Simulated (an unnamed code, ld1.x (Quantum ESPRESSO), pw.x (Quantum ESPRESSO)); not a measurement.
**Equation-of-state test of one PAW potential (N)**

| Quantity | Value |
| --- | --- |
| Element | N |
| Generator | ld1.x (Quantum ESPRESSO) 7.5 |
| Type | PAW |
| Functional | PBE |
| Relativity | scalar-relativistic |
| Frozen core | [He] |
| Valence charge | 5 |
| Reference configuration | 2s2 2p3 |
| Partial waves | 2s (bound): rcut 1.00, rcutus 1.05 bohr; 2s channel at -0.95 Ry: rcut 1.00, rcutus 1.05 bohr; 2p (bound): rcut 1.65, rcutus 2.05 bohr; 2p channel at -0.05 Ry: rcut 1.65, rcutus 2.05 bohr; 3d channel at 0.2 Ry: rc 1.85 bohr |
| Local potential | the d channel |
| Core correction | none |
| Augmentation charge | BESSEL, radius 1.00 bohr |

Atomic tests: cutoffs needed: 15 Ry and 30 Ry (the cutoffs (Ry, on a coarse ladder) from which the occupation-weighted sum of valence levels, in a spherical-Bessel basis at the reference potential, stays within 10 and 1 mRy of its value at 400 Ry); ghost test: no extra level below or beside the all-electron valence levels (s, p, d, f tested) (spherical-Bessel basis up to 400 Ry, 20 bohr box); largest excitation error: +38 meV (all-electron minus pseudo) for 2s2 2p0, out of 7 test configurations.

Crystal test: diamond N in pw.x 7.5, no spin, 11³ k-points, Fermi–Dirac smearing 0.01 Ry, cutoffs 40/320 Ry. The reference is all-electron LAPW (unnamed code) with the same functional, mesh and smearing; V0 and B0 come from Birch–Murnaghan fits to the pressures at five volumes. Errors are pseudo minus all-electron; Δ is the rms difference of the E(V) curves that follow from these fits, minima aligned, over ±6 % about the mean V0. Mesh and smearing are coarse, so the numbers serve the comparison and aren't converged zero-temperature values; the lattice is a test structure that the element need not adopt. Spin polarisation is left out.

```csv
V (Å³/atom),P all-electron (GPa),P pseudo (GPa)
8.751,7.68,8.46
8.982,3.20,3.80
9.212,-0.81,-0.37
9.442,-4.42,-4.09
9.673,-7.65,-7.41
```

All-electron: a0 = 4.185 Å (V0 = 9.16 Å³/atom), B0 = 154.7 GPa.

Pseudopotential: mean pressure error (GPa): +0.47; a0 (Å): 4.189; a0 error (%): +0.10; B0 error (%): +2.5; Δ (meV/atom): 1.0. The largest radius (2.05 bohr) exceeds half the bond length (1.72 bohr), so the spheres overlap, which is one possible source of error among others.

Problem. At the middle volume, how do free energy and pressure move when the wave cutoff is lowered (ecutrho held at 320 Ry)?

Solution.

```
cutoff (Ry)  shift of F (meV/atom)  shift of P (GPa)
         18                  +42.9             +0.24
         24                  +22.1             -0.57
         32                   +1.9             -0.24
```

The run at the middle volume (56 k-points, 7 iterations) took about 9.7 s on one core of a shared host (Intel(R) Xeon(R) Platinum 8259CL CPU @ 2.50GHz, 96 threads, 755 GiB, load 61).
